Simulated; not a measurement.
Input and command of a calculation (plane waves; scalar-relativistic PAW potentials unless the input names others):

```yaml
crystal:
  lattice:
    - [2.9229095895, 0.0, 0.0]
    - [-1.4614547948, 2.5313139575, 0.0]
    - [0.0, 0.0, 14.1162568041]
  atoms:
    - { symbol: Ti, position: [0.0, 0.0, 0.0] }
    - { symbol: Ti, position: [0.3333333333, 0.6666666667, 0.1673599424] }
    - { symbol: Ti, position: [0.6666666667, 0.3333333333, 0.3326400576] }
    - { symbol: Ti, position: [0.0, 0.0, 0.5] }
    - { symbol: Ti, position: [0.6666666667, 0.3333333333, 0.6673599424] }
    - { symbol: Ti, position: [0.3333333333, 0.6666666667, 0.8326400576] }
basis:
  ecutwfc: 500
kpoints:
  mp_grid: { grid: [18, 18, 4] }
hamiltonian:
  xc: r2scan
  hubbard: { sites: [{ species: Ti, l: f, u_eff: 30.0 }] }
scf:
  occupations: { method: gaussian, width: 0.1 }
  max_iter: 50
output:
  forces: true
  eigenvalues: true
  stress: true
```

```bash
dft run input.yaml --threads 1 --pin off --max-ram 2560MiB --backend cpu --events-out ev --progress --plain --runs-dir out
```

Will this input run?

The program refuses it, because of a U on a shell that isn't there (hamiltonian.hubbard: not typed → {"sites": [{"species": "Ti", "l": "f", "u_eff": 30.0}]}). Without that key it is accepted.

Abridged log:
```
Error: inconsistent input (hamiltonian.hubbard.sites[].l, hamiltonian.hubbard.sites[].shell): the file of Ti doesn't list 4f, and it can't be added: PBE doesn't bind the shell 4f of the free atom, whose level lies at +1.05 eV. Type an atom or ion with it (hamiltonian.pseudopotentials.projection_atoms), take another file or name another shell
```